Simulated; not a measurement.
Method: DFT PBE, scalar-relativistic, plane waves, PAW. All cells share a 420 eV cutoff and Γ-centred k meshes spaced at most about 0.3 Å⁻¹ (about 0.25 or finer for metals, 2π included). No spin polarisation.

Temperature and zero-point effects are left out.

Two relaxed structures of Ga₄SeS:

A.

```
Ga Se S
1.0
     0.00000    3.95404    3.95404
     3.95404    0.00000    3.95404
     3.95404    3.95404    0.00000
Ga Se S
4 1 1
Direct
  0.62511 0.62511 0.12468
  0.62511 0.12468 0.62511
  0.12468 0.62511 0.62511
  0.62511 0.62511 0.62511
  0.25000 0.25000 0.25000
  0.00000 0.00000 0.00000
```

B.

```
Ga Se S
1.0
     0.00000    4.65183    4.65183
     4.65183    0.00000    4.65183
     4.65183    4.65183    0.00000
Ga Se S
4 1 1
Direct
  0.69530 0.10157 0.10157
  0.10157 0.69530 0.10157
  0.10157 0.10157 0.69530
  0.10157 0.10157 0.10157
  0.75000 0.75000 0.75000
  0.25000 0.25000 0.25000
```

Problem. Which would you expect to be lower, and how large is the difference?

Solution. A is lower, by 41 meV/atom. A has space group F-43m (No. 216), 20.6 Å³/atom and no gap on its mesh; B has space group F-43m (No. 216), 33.6 Å³/atom and a gap of 0.74 eV. The shortest distance is 2.79 Å (Ga–Ga) in A and 2.39 Å (Ga–S) in B. The denser one is the lower, and pressure would at first widen the difference. Even the lower one lies +0.18 eV/atom against the reference forms of the elements (uncorrected), so neither is stable at this level. In A, Ga has 6 Ga at 2.79–2.80 Å, 3 S at 3.28 Å and 3 Se at 3.28 Å; around Se lie 12 Ga at 3.28 Å and 4 S at 3.42 Å; S has 12 Ga at 3.28 Å and 4 Se at 3.42 Å (long contacts). In B, Ga is surrounded by 1 S at 2.39 Å, 3 Ga at 2.67 Å and 3 Se at 3.81 Å; Se has 12 Ga at 3.81 Å (long contacts); S has 4 Ga at 2.39 Å. Both come from invented guesses. The lowest form computed isn't among them: it has space group P4/mmm (No. 123), 25.1 Å³/atom and lies 174 meV/atom below the best shown.

Kohn–Sham gaps at this level usually fall short of measured ones. Cells relaxed within their symmetry can be saddle points. Some types were kept out of the candidates beforehand, so the set may lack a known form.
